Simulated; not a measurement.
A set of 12 reactions (hydrogen abstraction), with CCSD(T)/CBS values in kJ/mol:

```
                                                    reaction      ΔE
      `N[Si](O)(Cl)Cl` + `[OH]`• → `N[Si]([O])(Cl)Cl`• + H₂O    11.9
                 `FBBr` + `F[C](F)F`• → `F[B]Br`• + `FC(F)F`   -13.8
                      `[SiH3]S` + `[OH]`• → `[SiH2]S`• + H₂O  -130.4
    `C[CH2][InH][NH2]` + `[CH3]`• → `C[CH2][In][NH2]`• + CH₄  -155.3
          `N[Si](O)(Cl)Cl` + Cl• → `N[Si]([O])(Cl)Cl`• + HCl    90.9
                `[F][GaH2]` + `[SiH3]`• → `[F][GaH]`• + SiH₄   -46.3
           `C[CH2][InH][NH2]` + H• → `C[CH2][In][NH2]`• + H₂  -143.7
                               `FBBr` + F• → `F[B]Br`• + H–F  -130.8
   `N[Si](O)(Cl)Cl` + `[SiH3]`• → `N[Si]([O])(Cl)Cl`• + SiH₄   134.6
                 `[SiH3]S` + `[SiH3]`• → `[SiH3][S]`• + SiH₄    -9.6
`[OH][Al]([F])[Cl]` + `[SiH3]`• → `[O][Al]([F])[Cl]`• + SiH₄   143.2
        `F[SiH2]N[SiH3]` + `[OH]`• → `F[SiH2]N[SiH2]`• + H₂O  -122.2
```

Computed with an electronic-structure code on PBE0-D4/def2-TZVP structures; ΔE is electronic, products minus reactants. CBS: MP2 limit from def2 TZ/QZ plus the TZ coupled-cluster correction, frozen cores. This one scheme is used for every species, atoms too. Functionals use def2-TZVPP. B3LYP here is the variant with VWN-RPA as its local correlation; programs differ in this. No spin–orbit coupling; open shells (•) take unrestricted orbitals. Spin–orbit coupling would lower the free atoms: a little for Cl, F. Elements past krypton have def2 core potentials. For Br, Ga, In outer-core shells are correlated without core-valence functions, so the limit isn't a true one: a few kJ/mol of doubt a bond, and 10 to 20 or more in all where bonds break to atoms. Scalar relativity is left out up to krypton. One conformer a species, not always the lowest.

(1) Give the mean, mean absolute and largest difference (level minus CCSD(T)/CBS, kJ/mol) for: r2SCAN-D4, PBE0-D4, B3LYP-D4, ωB97X-V, ωB97M-V, B2PLYP, r2SCAN, HF/def2-TZVPP, MP2/def2-TZVPP, SCS-MP2/def2-TZVPP, CCSD(T)/def2-TZVPP, HF/CBS(def2), MP2/CBS(def2), CCSD/CBS(def2). (Best estimate.)

The largest T1 diagnostic in the set is 0.024, for `N[Si]([O])(Cl)Cl`• (customary mark 0.045).

CCSD(T)/CBS is a level of theory with its own doubt, and the functionals carry their triple-zeta basis error, so these figures describe this set and don't rank the functionals.

Results:

(1) The calculation gave: 
| level | mean | mean absolute | largest |
| --- | --- | --- | --- |
| r2SCAN-D4 | -9.1 | 10.9 | -41.8 |
| PBE0-D4 | -4.2 | 7.1 | -24.3 |
| B3LYP-D4 | -9.6 | 13.9 | -30.6 |
| ωB97X-V | 0.5 | 11.1 | -19.1 |
| ωB97M-V | -1.1 | 8.7 | 16.2 |
| B2PLYP | -3.1 | 6.7 | -11.4 |
| r2SCAN | -9.3 | 11.0 | -42.2 |
| HF/def2-TZVPP | 15.3 | 43.1 | 98.5 |
| MP2/def2-TZVPP | 5.9 | 14.5 | 34.2 |
| SCS-MP2/def2-TZVPP | 5.9 | 6.9 | 21.9 |
| CCSD(T)/def2-TZVPP | 1.7 | 4.1 | 12.5 |
| HF/CBS(def2) | 14.7 | 42.7 | 96.4 |
| MP2/CBS(def2) | 4.2 | 18.1 | 39.9 |
| CCSD/CBS(def2) | 2.0 | 3.9 | 7.3 |

Wall-clock times of runs on species here (2 to 12 atoms): PBE0-D4/def2-TZVPP single point (26 runs), 0.05 to 9 s each on 2 to 4 threads; r2SCAN-D4/def2-TZVPP single point (26 runs), 0.2 to 17 s each on 2 to 4 threads; B97M-V/def2-TZVPP single point (24 runs), 0.15 to 28 s each on 2 to 4 threads; wB97M-V/def2-TZVPP single point (26 runs), 0.15 to 38 s each on 2 to 4 threads; CCSD(T)/def2-TZVPP single point (26 runs), 0.1 s to 4.2 min each on 2 to 4 threads, plus one NVIDIA H100 GPU for 4 of the runs; PBE0-D4/def2-TZVP vibrational analysis (24 runs), 0.15 s to 1.8 min each on 2 to 4 threads, plus one NVIDIA H100 GPU for one of the runs. They ran on various AMD EPYC, Arm Neoverse and Intel Xeon processors (where recorded). Some hosts and some GPUs were shared with other jobs. The program was a development build.
